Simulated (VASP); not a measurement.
## From VASP inputs to the unnamed code: ScBi (rocksalt)

INCAR

```
ENCUT = 520
NELM = 120
GGA = PE
LWAVE = .FALSE.
LREAL = .FALSE.
IBRION = -1
NSW = 0
EDIFF = 1E-7
LCHARG = .FALSE.
ISIF = 2
PREC = Accurate
NBANDS = 20
ISMEAR = -1
LASPH = .TRUE.
SIGMA = 0.02
```

KPOINTS

```
KPOINTS created by Atomic Simulation Environment
0
Gamma
8 8 8
0 0 0
```

KPOINTS_OPT

```
special points
7
Reciprocal
0.0000000000 0.0000000000 0.0000000000 1
0.5000000000 0.0000000000 0.5000000000 1
0.5000000000 0.2500000000 0.7500000000 1
0.3750000000 0.3750000000 0.7500000000 1
0.5000000000 0.5000000000 0.5000000000 1
0.6250000000 0.2500000000 0.6250000000 1
0.0500000000 0.0000000000 0.0500000000 1
```

POSCAR

```
Sc Bi
 1.0000000000000000
    -0.0000000000000000    3.0069059378768852    3.0069059378768852
     3.0069059378768852   -0.0000000000000000    3.0069059378768852
     3.0069059378768852    3.0069059378768852   -0.0000000000000000
 Sc  Bi
   1   1
Cartesian
 -0.0000000000000000 -0.0000000000000000 -0.0000000000000000
  3.0069059378768848  3.0069059378768848  3.0069059378768848
```

VASP ran with the recommended PBE PAW datasets (26 valence electrons in the cell).

Translate these files to an unnamed-code input.



```yaml
crystal:
  lattice:
    - [0.0, 3.0069059379, 3.0069059379]
    - [3.0069059379, 0.0, 3.0069059379]
    - [3.0069059379, 3.0069059379, 0.0]
  atoms:
    - { symbol: Sc, position: [0.0, 0.0, 0.0] }
    - { symbol: Bi, position: [0.5, 0.5, 0.5] }
kpoints:
  mp_grid: { grid: [8, 8, 8] }
  band_path:
    path:
      - [[0.0, 0.0, 0.0], [0.5, 0.0, 0.5], [0.5, 0.25, 0.75], [0.375, 0.375, 0.75], [0.0, 0.0, 0.0], [0.5, 0.5, 0.5], [0.625, 0.25, 0.625], [0.5, 0.25, 0.75], [0.5, 0.5, 0.5], [0.375, 0.375, 0.75]]
      - [[0.625, 0.25, 0.625], [0.5, 0.0, 0.5]]
    npoints: 10
hamiltonian:
  xc: pbe
scf:
  occupations: { method: fermi_dirac, width: 0.02 }
  n_extra_bands: 4
output:
  forces: true
  stress: true
  eigenvalues: true
```

Other inputs would serve too.

|  | VASP | unnamed code |
| --- | --- | --- |
| gap between bands v and c | -1.10 eV (bands overlap: a metal) | -1.10 eV (bands overlap: a metal) |
| least direct gap | 0.16 eV | 0.16 eV |
| pressure | 0.6 GPa | 0.6 GPa |

Datasets and cutoffs are each program's own. VASP's cell holds 26 valence electrons and the unnamed code's 26. The unnamed code's stress includes a Pulay correction; VASP's doesn't. The unnamed code solved a whole band path, VASP its corner points and band edges.

Run time: the PBE single point behind this (2 atoms in its input) took 35 s of wall time on one MPI rank of Intel Xeon Platinum 8488C. The command was `mpirun -np 1 vasp_std`. The host was shared with other jobs.
